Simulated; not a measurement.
All numbers below come from DFT PBE, scalar-relativistic, plane waves, PAW. Each cell gets a short relaxation within its symmetry: 420 eV, a coarse mesh through Γ, smearing of 0.15 eV, at most 16 steps to 0.08 eV/Å and 0.8 GPa. No spin polarisation. Energies are free energies per atom, good to about 0.1 eV/atom between metallic cells, end volumes are rough, and groups of ends are read at 0.1 Å.

Two trial cells of Zn₂CdSe₃, not yet relaxed:

A.

```
Zn Cd Se
1.0
     6.05153    0.00000    0.00000
    -3.02577    5.24078    0.00000
     0.00000    0.00000    4.75849
Zn Cd Se
2 1 3
Direct
  0.33333 0.66667 0.00000
  0.66667 0.33333 0.00000
  0.00000 0.00000 0.50000
  0.76777 0.00000 0.00000
  0.00000 0.76777 0.00000
  0.23223 0.23223 0.00000
```

B.

```
Zn Cd Se
1.0
     4.79710    0.00000    0.00000
     0.00000    4.79710    0.00000
     0.00000    0.00000    6.83143
Zn Cd Se
2 1 3
Direct
  0.00000 0.50000 0.26791
  0.50000 0.00000 0.73209
  0.00000 0.00000 0.50000
  0.50000 0.50000 0.00000
  0.00000 0.00000 0.00000
  0.50000 0.50000 0.50000
```

Question: Which is lower as given, and which after relaxing?

Answer: As given, B is lower by 0.21 eV/atom. Relaxed, A is lower by 0.31 eV/atom, so the order turns round. A goes from P-62m at 25.2 Å³/atom to P-62m at 27.8 Å³/atom and gains 0.78 eV/atom. B goes from P-4m2 at 26.2 Å³/atom to P-4m2 at 23.4 Å³/atom and gains 0.27 eV/atom. The closest pair in A goes from Zn–Se at 2.38 Å to Zn–Se at 2.39 Å. The closest pair in B goes from Zn–Cd and Zn–Se at 2.88 Å to Zn–Se at 2.59 Å. At the end: counting Se atoms around Cd and Zn (those within 1.25 times the shortest such distance or 1.15 times the sum of covalent radii; a plus sign parts nearer from farther groups), A has Zn 3, Cd 6 and B has Zn 4+2, Cd 2+4. The lowest end among all the guesses of this search lies 0.24 eV/atom under the better of the two.

Of two of the runs behind this (PBE cell relaxation; inputs of 6 atoms), the shorter took 88 s of wall time and the longer 3.2 min, on one thread of Intel Xeon at 2.5 GHz (Skylake/Cascade Lake). Launch command: `dft run input.yaml --threads 1 --pin off --max-ram 2560MiB --backend cpu --events-out ev --progress --plain --runs-dir out`. The hosts were shared, so the times are rough. The program was a development build.
